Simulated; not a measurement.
An ordered 8-atom cell of Al3GaN4 on the zincblende lattice (P-43m), relaxed with r2SCAN: space group P-43m (No. 215), cubic; a = 4.401 Å in the conventional setting, 10.66 Å³ an atom. Al has 4 N at 1.89 Å; N has 3 Al at 1.89 Å and 1 Ga at 1.95 Å; Ga has 4 N at 1.95 Å. The primitive cell holds 8 atoms in 85.26 Å³. No spin polarisation. The prototype was imposed, so other structures may be more stable.

Computed values: HSE06 (4×4×4) gives a least gap of 4.63 eV, with the direct gap within 0.05 eV of it. r2SCAN's ε∞ is 4.53.

Task: What is the density?

Result: The cell holds 3 Al, 4 N, 1 Ga: M = 3×26.982 + 4×14.007 + 1×69.723 = 206.70 u in V = 85.26 Å³. ρ = 1.66054 × M/V = 1.66054 × 206.70/85.26 = 4.026 g/cm³, for the static r2SCAN lattice.

Task: At what wavelength does absorption set in by HSE06, excitons left aside?

Result: λ = 1239.84 eV nm/E: 268 nm for the least gap. That lies in the ultraviolet, so by this gap the crystal is transparent to visible light.

Task: What refractive index and reflectivity at normal incidence follow, below the gap and above the phonons?

Result: n = √4.53 = 2.128; R = ((n − 1)/(n + 1))² = (1.128/3.128)² = 13.0 % a face.

The meshes of the hybrids are coarse, so their gaps aren't converged to the digits shown.

Run times: 5 timed runs behind this (inputs of 8 atoms) needed 2.6 to 37 s of wall time each (median 11 s), on 4 threads of Intel Xeon Platinum 8488C (Sapphire Rapids). For example: r2SCAN relaxation, 11 s; HSE06 single point, 37 s. This isn't a like-for-like benchmark. The hosts were shared, and the program was a development build.
